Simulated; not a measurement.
PAs (buckled honeycomb monolayer) was relaxed with 3 functionals in a plane-wave code, cell and atoms free, the symmetry of the start kept (meshes: PBE 12×12×1, r2SCAN 12×12×1, PBEsol 12×12×1). Spin-unpolarised throughout. Whether this structure exists isn't addressed.

The PBEsol result:
```cif
data_structure
_symmetry_space_group_name_H-M 'P 1'
_symmetry_Int_Tables_number 1
_cell_length_a 3.4004
_cell_length_b 3.4004
_cell_length_c 26.2828
_cell_angle_alpha 90.000
_cell_angle_beta 90.000
_cell_angle_gamma 120.000
_cell_volume 263.18
loop_
_atom_site_label
_atom_site_type_symbol
_atom_site_fract_x
_atom_site_fract_y
_atom_site_fract_z
_atom_site_occupancy
P1 P 0.33333 0.66667 0.32191 1
As1 As 0.66667 0.33333 0.37214 1
```
Two periodic directions, a and b.

In-plane lattice: a = 3.400 Å, b = 3.400 Å, γ = 120.0°; thickness between the outer nuclei 1.32 Å. P is surrounded by 3 As at 2.37 Å; As is surrounded by 3 P at 2.37 Å.

Q: Order the functionals by the relaxed area, smallest first.
A. r2SCAN
B. PBE
C. PBEsol

A: C (5.01 Å²/atom), A (5.10 Å²/atom), B (5.16 Å²/atom).

Q: How does the cell change with r2SCAN?

A: a = 3.433 Å; the area differs by +2.0 % from PBEsol's. P is surrounded by 3 As at 2.37 Å; As is surrounded by 3 P at 2.37 Å.

Q: How does the cell change with PBE?

A: a = 3.452 Å; the area differs by +3.1 % from PBEsol's. P has 3 As at 2.39 Å; As has 3 P at 2.39 Å.

Q: Held at the r2SCAN cell, what mean stress does PBE find, and does its sign point to its own minimum?

A: Yes. PBE +0.69 N/m, and its relaxed area is +1.1 % from r2SCAN's. Compression counts positive, so a positive stress asks for a larger cell.
